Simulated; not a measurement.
Below is a relaxed structure of Y3NbO. The cell was found from a structure generator's guess, not taken from experiment.

The calculation used DFT PBE, scalar-relativistic, plane waves, PAW. Cutoff 420 eV, Γ-centred mesh, Gaussian smearing, no spin polarisation.

```yaml
crystal:
  lattice:
    - [3.29753, 0.00000, 0.00000]
    - [0.00000, 3.29753, 0.00000]
    - [0.00000, 0.00000, 10.25211]
  atoms:
    - { symbol: Y, position: [0.50000, 0.50000, 0.71100] }
    - { symbol: Y, position: [0.50000, 0.50000, 0.28900] }
    - { symbol: Y, position: [0.00000, 0.00000, 0.00000] }
    - { symbol: Nb, position: [0.00000, 0.00000, 0.50000] }
    - { symbol: O, position: [0.50000, 0.50000, 0.00000] }
```

Energies over the elements count from the elements' standard structures at the same level (O₂ as a molecule), with no fitted energy shifts.

Question: Find its symmetry and describe it.

Answer: P4/mmm (No. 123). Conventional cell: a = 3.298 Å, c = 10.252 Å. Y on a site of symmetry 4mm has 1 O at 2.96 Å, 4 Nb at 3.18 Å, 4 Y at 3.30 Å and 4 Y at 3.77 Å; Y on a site of symmetry 4/mmm has 4 O at 2.33 Å, 4 Y at 3.30 Å and 8 Y at 3.77 Å; Nb is surrounded by 8 Y at 3.18 Å and 4 Nb at 3.30 Å; O is surrounded by 4 Y at 2.33 Å and 2 Y at 2.96 Å.

Question: How far does it lie from the elements in energy?

Answer: −0.93 eV/atom.

Question: Is it a metal?

Answer: Yes, bands cross the Fermi level on the 12×12×4 mesh.

The last run used a 12×12×4 mesh (in the run's order of axes) for its 5-atom cell and Gaussian smearing of 0.10 eV. The cell is a metal run without spin; a magnetic state may lie lower. Symmetry constrained the relaxation, so the result can be a saddle point. Another cell of Y3NbO relaxed alike, in Pm-3m, lies 39 meV/atom lower, so this cell isn't the stable form at this level.

Wall time of the runs with 5 atoms in the input, where recorded: PBE single point (2 runs), 3.8 to 9.1 s each; PBE cell relaxation (4 runs), 19 s to 1.9 min each. They ran on one thread of Arm Neoverse V2. Launch command: `dft run input.yaml --threads 1 --pin off --max-ram 2560MiB --backend cpu --events-out ev --progress --plain --runs-dir out`. The times give a sense of scale, and aren't a controlled comparison. The hosts were shared, and the program was a development build.
